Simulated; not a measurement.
# YS in the zincblende structure

The computed numbers are results of r²SCAN, scalar-relativistic (no spin polarisation) in a plane-wave PAW code at 500 eV, Γ-centred 10×10×10 mesh, 0.05 eV Gaussian smearing. The datasets are the program's generated set soft_2.

```xyz
2
Lattice="0.0000 3.0559 3.0559 3.0559 0.0000 3.0559 3.0559 3.0559 0.0000" Properties=species:S:1:pos:R:3 pbc="T T T"
Y     0.0000    0.0000    0.0000
S     1.5280    1.5280    1.5280
```

The start was a prototype's sites filled with these elements. The Crystallography Open Database lists the compound in space group Fm-3m (rock salt), so this is a trial structure.

The run above is the reference. The same cell was run again with other input settings; several of them aren't fit for production, so the rows show the settings' effect and aren't properties of the material.

| keys changed | outcome | ΔE (meV/atom) | P (GPa) | gap on the mesh (eV) | cell moment (μB) | largest force component (eV/Å) | SCF iterations | rough core-seconds | new warnings |
| --- | --- | --- | --- | --- | --- | --- | --- | --- | --- |
| none (reference) | converged | 0.0 | 0.0 | metal | – | 0.000 | – | – | – |
| hamiltonian.dispersion: "d3bjatm"; hamiltonian.hubbard: {"sites": [{"species": "Y", "l": "d", "u_eff": 5.0}], "double_counting": "fll"} | converged | – | 5.2 | metal | – | 0.000 | 7 | 13 | filled band counts differ across k points |
| hamiltonian.dispersion: "d3bjatm"; hamiltonian.xc: "r2scan" → "pbesol" | converged | – | -3.5 | metal | – | 0.000 | 6 | 6 | – |
| hamiltonian.hubbard: {"sites": [{"species": "Y", "l": "d", "u_eff": 6.0}], "double_counting": "fll"}; scf.convergence.dr2_threshold: 0.0001 | converged | – | 7.2 | metal | – | 0.000 | 5 | 8 | filled band counts differ across k points; force scf threshold loose; stress scf threshold loose |
| scf.convergence.dr2_threshold: 1e-08; basis.ecutrho_ratio: 4 → 9 | converged | 0.0 | 0.0 | metal | – | 0.000 | 8 | 14 | stress scf threshold loose |
| scf.initial_density.chi_scale: 0.0; scf.mixing.algorithm: "broyden"; scf.mixing.beta: 0.5 | converged | 0.0 | 0.0 | metal | – | 0.000 | 7 | 12 | – |

These changes also left energy (to 0.1 meV/atom), pressure, gap, moment and forces as in the reference: basis.xc_grid: 2; scf.mixing.algorithm: "anderson"; scf.mixing.beta: 0.3; scf.mixing.ndim: 2.

ΔE is the energy with the smearing extrapolated to zero. It is left out where the change alters the Hamiltonian or the spin treatment. The varied runs start from atomic densities (corrected by the program's trained start where that serves), with the default search for lower states unless a row changes it.

Question: What happens with these changes: hamiltonian.hubbard: {"sites": [{"species": "Y", "l": "d", "u_eff": 5.0}], "double_counting": "fll"}; scf.occupations.method: "gaussian" → "fermi_dirac"?

Answer: outcome converged, P (GPa) 5.9, gap on the mesh (eV) metal, largest force component (eV/Å) 0.000, SCF iterations 8, rough core-seconds 10, new warnings filled band counts differ across k points.

In «hamiltonian.dispersion: "d3bjatm"; hamiltonian.hubbard: {"sites": [{"species": "Y", "l": "d", "u_eff": 5.0}], "double_counting": "fll"}» the pressure rises though a dispersion correction pulls inward, so the other changes outweigh it.

The pair part of a dispersion correction pulls inward (a three-body part mostly pushes out), and in metals and ionic crystals with large ions it often overbinds.

2 further runs (cut off, refused for memory, with changed atoms or starts, or in doubt) are left out.

Of the reference: The cell is a metal with an odd number of electrons, and spin polarisation wasn't tried.

Hardware used for the timed runs behind this: 2 threads of Arm Neoverse V2. The hosts were shared, and the program was a development build.
